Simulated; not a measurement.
# Two states of Cs2GaN

```
Ga N Cs
1.0
     9.11524    0.07186   -0.08970
     0.03593    4.59978   -0.03818
    -0.04485   -0.03818    4.65644
Ga N Cs
1 1 2
Direct
  0.26151 0.45830 0.52654
  0.67481 0.45367 0.48727
  0.01495 0.96713 0.94844
  0.55742 0.00434 0.99877
```

The numbers come from plane-wave PAW DFT: r2SCAN, 500 eV, 2×4×4 (shifted by 0.5, 0.5, 0 steps) k points, methfessel-paxton occupations (width 0.1142 eV). Nothing was relaxed.

State A: no moments (collinear spin). State B: N2 up (collinear spin).

Problem. Which state is lower, and how do they differ?

Solution. State B is lower by 319.8 meV an atom at zero smearing; in free energy at this smearing B lies -318.5 meV an atom from A.

| state | free energy (meV/atom) | largest moment in a small sphere (μB) | net moment (μB/cell) | gap on mesh (eV) | pressure (GPa) | largest force (eV/Å) |
| --- | --- | --- | --- | --- | --- | --- |
| A | 318.5 | 0.00 | 0.00 | metal | -2.5 | 0.60 |
| B | 0.0 | 1.91 | 1.49 | metal | -1.6 | 0.33 |

Origin: a cell with a point defect, so it need not be a known compound. Caveats: the k mesh is coarse if the cell is a metal; the input typed no starting moments; the Fermi level lies in a narrow band between gaps, which spin or distortion may split.

Of two timed runs behind this (inputs of 4 atoms), the shorter took 54 s of wall time and the longer 97 s, on one thread (processor not recorded). The program was a development build.
